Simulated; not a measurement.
Computed with an electronic-structure code, DFT PBE, scalar-relativistic, plane waves, PAW. Several structures of Zn₃GeN were relaxed, and the powder pattern of one of them was computed from 10° to 70° in 2θ (λ = 1.5406 Å; lines under 1 % are left out).

Cu Kα1 powder pattern (kinematic, no thermal factors).
| 2θ (°) | relative intensity |
| --- | --- |
| 19.46 | 2 |
| 23.37 | 100 |
| 39.52 | 91 |
| 46.42 | 96 |
| 47.79 | 17 |
| 63.69 | 41 |

Task: Which structure gives it?
A.

Space group P4mm (No. 99). a = 3.676 Å, b = 3.676 Å, c = 5.899 Å, α = 90.00°, β = 90.00°, γ = 90.00°
```
atom  site  symmetry       x       y       z
  Zn    2c      2mm. 0.0000  0.5000  0.4962
  Zn    1b       4mm  0.5000  0.5000  0.9842
  Ge    1a       4mm  0.0000  0.0000  0.1459
   N    1b       4mm  0.5000  0.5000  0.6501
```

B.

Space group P6/mmm (No. 191). a = 5.262 Å, b = 5.262 Å, c = 3.803 Å, α = 90.00°, β = 90.00°, γ = 120.00°
```tsv
atom	site	symmetry	x	y	z
Zn	3g	mmm	0.5000	0.0000	0.5000
Ge	1b	6/mmm	0.0000	0.0000	0.5000
N	1a	6/mmm	0.0000	0.0000	0.0000
```

C.

Space group P-6m2 (No. 187). a = 3.929 Å, b = 3.929 Å, c = 6.017 Å, α = 90.00°, β = 90.00°, γ = 120.00°
```
atom  site  symmetry       x       y       z
  Zn    2i       3m. 0.6667  0.3333  0.8051
  Zn    1d      -6m2  0.3333  0.6667  0.5000
  Ge    1b      -6m2  0.0000  0.0000  0.5000
   N    1c      -6m2  0.3333  0.6667  0.0000
```

Result: B. Its strongest line, at 2θ = 23.37°, has d = λ/(2 sin θ) = 3.803 Å and is the (0 0 1) reflection of the conventional P6/mmm cell with a = 5.262 Å, c = 3.803 Å. The others have their strongest lines at 37.8° (A); 40.0° (C).

The cells needn't be stable.
